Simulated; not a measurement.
An input:

```yaml
crystal:
  lattice:
    - [-2.0594374059, 2.0594374059, 2.0594374059]
    - [2.0594374059, -2.0594374059, 2.0594374059]
    - [2.0594374059, 2.0594374059, -2.0594374059]
  atoms:
    - { symbol: La, position: [0.0, 0.0, 0.0] }
hamiltonian:
  xc: pbe
  pseudopotentials:
    kind: paw
    paw:
      La: "pseudopotentials/La.paw"
basis:
  ecutwfc: 420
  fft_grid_basis: typed
kpoints:
  mp_grid: { grid: [12, 12, 12], shift: [0, 0, 0] }
magnetization:
  spin_polarized: false
scf:
  occupations: { method: fermi_dirac, width: 0.1 }
  lower_state_search: "off"
output:
  stress: true
```

Output

```
Engine: dft, x86_64-unknown-linux-gnu
Pseudopotentials: kind: paw
Pseudopotential: La, paw, valence charge 11, recommended cutoff 420 eV (normal) 
Functional definition: PBE
  parameter kappa = 0.804
  parameter beta = 0.06672455060314922
  exchange = pbe_x(kappa = kappa, mu = beta*pi^2/3)
  correlation = pbe_c(beta = beta)
Crystal: 1 atoms, lattice volume = 34.939 Å³
Basis set: ecut = 420 eV, 675 PW (Γ)
Bands: 10, of which v1, the nominal top of the filled ones, is band 6 counted from 1 (5 counted from 0)
Symmetry: 48 space group operations
Space group: Im-3m (ITA 229), of the structure as read, at distance tolerance 3.3e-5 Å
k-points: 72 of 1728
Non-local potential: La, projectors of the file, l = 0: 3, l = 1: 2, l = 2: 2, l = 3: 3
PAW form: soft (Blöchl's): semilocal exchange-correlation on the pseudo side does not see the compensation charge
PAW one-centre angular grid: La, 590 points (default); XC on 64 Gauss nodes
Initial density: superposition of atomic densities (neutral atoms: chi_scale 0, normalization atom), corrected by the library's trained network
Initial wavefunctions: pseudopotential atomic-orbital guess
Functional: x = pbe(κ = 0.804, μ = 0.2195149727645171), c = pbe(β = 0.06672455060314922)
SCF iter   1: F=—  HF=-6249.991646 eV  |F-HF|=—  |Δ(HF+E_count)|=         —  Δρ=2.26e-3  dr2=9.48e-4  ethr=1.77e-3  ⟨swp⟩=4.4  Hψ=3458  notcnv=0
SCF iter   2: F=—  HF=-6249.991875 eV  |F-HF|=—  |Δ(HF+E_count)|=   2.29e-4  Δρ=1.21e-3  dr2=2.17e-4  ethr=8.62e-6  ⟨swp⟩=2.1  Hψ=1677  notcnv=0
SCF iter   3: F=—  HF=-6249.992110 eV  |F-HF|=—  |Δ(HF+E_count)|=   2.36e-4  Δρ=2.10e-4  dr2=6.30e-6  ethr=1.97e-6  ⟨swp⟩=3.0  Hψ=1193  notcnv=0
SCF iter   4: F=—  HF=-6249.992123 eV  |F-HF|=—  |Δ(HF+E_count)|=   1.27e-5  Δρ=3.06e-5  dr2=2.20e-7  ethr=5.73e-8  ⟨swp⟩=2.0  Hψ=1130  notcnv=0
iter 5 did not close the SCF: its close was put off for the readings that it lacked (scf_convergence_deferred on its scf_iter line)
SCF iter   5: F=-6249.992123 eV  HF=-6249.992123 eV  |F-HF|=8.90e-9  |Δ(HF+E_count)|=   1.62e-7  Δρ=6.96e-6  dr2=8.09e-9  ethr=2.00e-9  ⟨swp⟩=2.9  Hψ=1184  notcnv=0
SCF iter   6: F=-6249.992123 eV  HF=-6249.992123 eV  |F-HF|=2.28e-10  |Δ(HF+E_count)|=   9.65e-9  Δρ=9.43e-7  dr2=1.45e-10  ethr=7.36e-11  ⟨swp⟩=1.7  Hψ=2228  notcnv=0
SCF 1 converged in 6 iterations: F = -6249.992123 eV  dr2 = 1.45e-10
SCF converged after 6 iterations
Free energy (F): -6249.992123 eV
Harris-Foulkes:  -6249.992123 eV  (|F-HF|=2.28e-10)
Internal energy: -6249.907720 eV  (E = F + TS)
E sigma→0 (E₀):  -6249.949922 eV
Entropy (-TS):   -0.084403 eV (-84.403 meV/atom)
Fermi energy:    11.811385 eV
--- Per-component energies (eV) ---
  E_band       = -35.708703
  E_kinetic    = 194.363052
  E_local      = -313.286855  (includes V_loc(G=0)·N_el)
  E_nonlocal   = 94.564413
  E_hartree    = 99.758145
  E_xc         = -139.817832
  E_vxc        = -148.243697  (∫ρ·V_xc dr)
  E_paw        = -5415.758494  (= ΣΔE_a)
  E_vpaw       = -62.621854  (= ΣTr[D̂ρ^β])
  E_aug_tail   = -0.000000  (compensation charges beyond the density's cutoff)
  E_ewald      = -769.730150
  E_smearing   = -0.084403  (= −TS)
  E_closure    = 0.000000  (closes the sum)
  Σ components = -6249.992123   (vs F -6249.992123, Δ=0.00e0)
--- Stress (GPa, compression-positive) ---
        2.438085      -0.000000       0.000000
        0.000000       2.438085      -0.000000
       -0.000000      -0.000000       2.438085
  P = ⅓ Tr σ = 2.4381 GPa (24.381 kbar)
```

Command:

```sh
dft run input.yaml --threads 1 --pin off --max-ram 3584MiB --backend cpu --events-out ev --progress --plain --runs-dir out
```

On 1 thread of Intel(R) Xeon(R) Platinum 8259CL CPU @ 2.50GHz (Skylake/Cascade Lake) (shared host) this took about 2.7 s of wall time and 2.4 s of CPU time.
